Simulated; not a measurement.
Theory: DFT PBE, scalar-relativistic, plane waves, PAW. All cells share a 420 eV cutoff and Γ-centred k meshes spaced at most about 0.3 Å⁻¹ (2π included). No spin polarisation.

All energies are static (0 K, no zero-point motion).

Question: Order these relaxed structures of AlB2P3 by energy, lowest first, with the energy over the lowest of them.
1.

```
Al B P
1.0
     3.39667    0.00000    0.00000
    -1.69833    2.94160    0.00000
     0.00000    0.00000   17.44823
Al B P
2 4 6
Direct
  0.66667 0.33333 0.50239
  0.33333 0.66667 0.00239
  0.66667 0.33333 0.17579
  0.66667 0.33333 0.82673
  0.33333 0.66667 0.32673
  0.33333 0.66667 0.67579
  0.66667 0.33333 0.29056
  0.66667 0.33333 0.63934
  0.66667 0.33333 0.94019
  0.33333 0.66667 0.13934
  0.33333 0.66667 0.44019
  0.33333 0.66667 0.79056
```

2.

```
Al B P
1.0
    -1.69724    1.69724    7.54326
     1.69724   -1.69724    7.54326
     1.69724    1.69724   -7.54326
Al B P
1 2 3
Cartesian
  0.0000 0.0000 7.5433
  0.0000 0.0000 12.4253
  0.0000 0.0000 2.6612
  1.6972 0.0000 5.9777
  1.6972 0.0000 1.5655
  0.0000 1.6972 3.7716
```

3.

```
Al B P
1.0
     3.41537    0.00000    0.00000
    -1.70768    2.95779    0.00000
     0.00000    0.00000    8.64960
Al B P
1 2 3
Direct
  0.00000 0.00000 0.33739
  0.33333 0.66667 0.98544
  0.66667 0.33333 0.68598
  0.33333 0.66667 0.21382
  0.00000 0.00000 0.61345
  0.66667 0.33333 0.91391
```

Answer: 2 (0 meV/atom), 3 (42 meV/atom), 1 (55 meV/atom). Forms: cell 2 I-4m2; cell 3 P3m1; cell 1 P6_3mc. Counting P atoms around Al and B (those within 1.25 times the shortest such distance or 1.15 times the sum of covalent radii): cell 2 has Al 4, B 4; cell 3 has Al 4, B 4; cell 1 has Al 4, B 4. All come from invented guesses.

Cells relaxed within their symmetry can be saddle points. Some types were kept out of the candidates beforehand, so the set may lack a known form.
